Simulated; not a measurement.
Runs of the program on ZrAs. It takes space group P6mm (No. 183, hexagonal). Conventional cell: a = 2.949 Å, b = 2.949 Å, c = 5.810 Å, α = 90.00°, β = 90.00°, γ = 120.00°. Zr (site symmetry 6mm) has 1 As at 2.34 Å as nearest neighbours. Around As (site symmetry 6mm) lie 1 Zr at 2.34 Å. The cell was built by a generator and needn't be a form met in nature.

```csv
task,level,cell,k mesh,atoms under strain,gap on the mesh (eV),pressure (GPa),relaxed volume (Å³/atom)
phonons,LDA,as given,7 × 7 × 4,-,none,-,-
elastic constants,LDA,as given,7 × 7 × 4,relaxed,none,-5.4,-
relaxation of cell and atoms,revPBE+D3(BJ),relaxed,10 × 10 × 5,-,none,0.0,21.12
relaxation of cell and atoms,revPBE+D4,relaxed,10 × 10 × 5,-,none,0.0,21.99
relaxation of cell and atoms,RPBE+D4,relaxed,10 × 10 × 5,-,none,0.0,(a)
```

Alike in all rows: potentials or basis built-in PAW; no spin polarisation; cutoff (eV) 420; smearing fermi-dirac 0.05 eV.

Task: Fill in the values left out.

Result: (a) 21.92.

Caveats: the PAW data sets come from PBE, with cores solved anew for the run's functional, which leaves a small shift of forces and pressure; the plane-wave basis is chosen anew once the cell has moved, so the energies of steps on either side of that aren't comparable (some runs); some modes are imaginary (some runs); the cell is more than 3 GPa from zero pressure, which shifts response properties (some runs); the elastic tensor has a negative eigenvalue, so either the cell is unstable as it stands or the mesh is too thin (some runs).

A k mesh can miss the band edges, and the runs leave out spin-orbit coupling on As, Zr.

A gap of «none» marks a metal or a gap under the smearing width.

Wall times: LDA phonon run, 5.5 s; LDA elastic-constant run (2 atoms), 13 s; revPBE+D3(BJ) cell relaxation (2 atoms), 14 s; revPBE+D4 cell relaxation (2 atoms), 16 s; RPBE+D4 cell relaxation (2 atoms), 18 s. They ran on 2 threads of Arm Neoverse V2 or Intel Xeon 6975P-C (Granite Rapids). The times give a sense of scale, and aren't a controlled comparison. The hosts were shared, and the program was a development build.
